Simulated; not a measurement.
BiSe, relaxed from a wurtzite start to space group P6_3/mmc (read at 0.02 Å)

Method: PBEsol, scalar-relativistic; no spin polarisation; PAW, 420 eV, 8×8×4 k-mesh, Gaussian smearing of 0.05 eV. The datasets are the program's generated set soft_2.

```
CELL_PARAMETERS angstrom
5.09572 0.00000 0.00000
-2.54786 4.41302 0.00000
0.00000 0.00000 5.99632
ATOMIC_POSITIONS crystal
Bi 0.66667 0.33333 0.06255
Bi 0.33333 0.66667 0.56255
Se 0.66667 0.33333 0.56265
Se 0.33333 0.66667 0.06265
```

This is a trial structure; measured cells of the compound in the Crystallography Open Database are in space group Fm-3m (rock salt).

Cell and atoms are those of this level's equilibrium.

Path: Γ–M–K–Γ–A–L–H–A | L–M | H–K, with Γ = (0.000, 0.000, 0.000), M = (0.500, 0.000, 0.000), K = (0.333, 0.333, 0.000), A = (0.000, 0.000, 0.500), L = (0.500, 0.000, 0.500), H = (0.333, 0.333, 0.500) in reciprocal vectors of the calculation's cell.

**Question.** Is it a metal or an insulator, and if it has a gap, where are the band edges on this path?

**Answer.** A metal: bands cross the Fermi level.

Levels between -6 and 4 eV from the Fermi level at the path's named points:
```tsv
point	below E_F (eV)	above E_F (eV)
Γ	-4.71 -4.71 -3.39 -3.17 -3.17 -0.37 -0.37	1.42 1.42 2.95 3.13
M	-5.45 -5.36 -4.55 -3.97 -3.63 -2.17	0.50 1.64 1.91 2.78 3.32 3.81 3.94
K	-5.91 -5.01 -5.01 -4.03 -2.19 -2.19	0.43 0.43 2.70 2.77 2.92 3.40 3.40
A	-4.00 -4.00 -4.00 -4.00 -2.93 -2.93	0.20 0.20 0.20 0.20 0.53 0.53
L	-4.61 -4.61 -3.32 -3.32 -2.27 -2.27 -0.57 -0.57	0.98 0.98 2.34 2.34
H	-5.12 -5.12 -2.54 -2.54 -1.64 -1.64 -0.82 -0.82	0.03 0.03 2.76 2.76
```

No spin–orbit coupling, a notable omission for heavy elements.

The PBEsol single point behind this (4 atoms in its input) needed 35 s of wall time on 4 threads (processor not recorded). The program was a development build.
